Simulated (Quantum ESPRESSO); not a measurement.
**Pt2SeS: zone-centre phonons under several settings**

```xyz
4
Lattice="4.4159 0.0000 0.0000 -2.2080 3.8243 0.0000 0.0000 0.0000 4.6367" Properties=species:S:1:pos:R:3 pbc="T T T"
Pt    0.0000    2.5495    0.0000
Pt    2.2080    1.2748    0.0000
Se    0.0000    0.0000    0.0000
S     0.0000    0.0000    2.3184
```

The cell was built by a generator and needn't be a form met in nature.

All runs used Quantum ESPRESSO 7.5; k mesh 2 × 2 × 2, shifted; relaxed cell; no spin polarisation; cutoff 1170 eV; occupations fermi-dirac, width 0.05 eV.

```csv
level,potentials,volume (Å³/atom),pressure (GPa),lowest optical mode without the field (cm⁻¹),highest optical mode without the field (cm⁻¹)
LDA,PseudoDojo 0.4.1 SR LDA standard,20.54,0.0,217i,218
PBE,PseudoDojo 0.4.1 SR PBE standard,21.95,0.2,199i,185
PBEsol,PseudoDojo 0.4.1 SR PBEsol standard,?,0.1,?,?
PW91,PseudoDojo 0.4.1 SR PBE standard,21.98,0.2,200i,184
BLYP,PseudoDojo 0.4.1 SR PBE standard,23.43,0.6,174i,163
AM05,PseudoDojo 0.4.1 SR PBE standard,20.98,0.1,211i,201
vdW-DF-cx,PseudoDojo 0.4.1 SR PBE standard,21.16,0.1,205i,203
```

Question: What stands in the row left open?

Answer: Volume 20.99 Å³/atom; lowest optical mode without the field 212i cm⁻¹; highest optical mode without the field 204 cm⁻¹.

Values marked i are imaginary: the cell is unstable against those modes at that level, or the meshes are too thin.

Caveats: all runs use coarse meshes; the mesh is thin for the phonons of a metal; some modes are imaginary; the potentials were made for another functional, which shifts forces and pressure (some runs); the volume moved by over 15 % at a fixed basis, so the end points are rough (some runs); before the sum rule the acoustic modes lie tens of cm⁻¹ from zero, a sign that the density grid also shifts the optical modes (some runs).

For the row left open. Caveat: the k mesh is coarse (spacing up to 0.82 Å⁻¹), so the values aren't converged; the mesh is thin for the phonons of a metal; some modes are imaginary.

Wall times: LDA phonon run, 2.9 min; PBE phonon run, 3.1 min; PBEsol phonon run, 3.2 min; AM05 phonon run, 3.2 min; PW91 phonon run, 3.4 min; BLYP phonon run, 3.7 min; vdW-DF-cx phonon run, 4.6 min. They ran on 4 MPI ranks of Arm Neoverse V2. This isn't a like-for-like benchmark. The hosts were shared, so the times are rough.
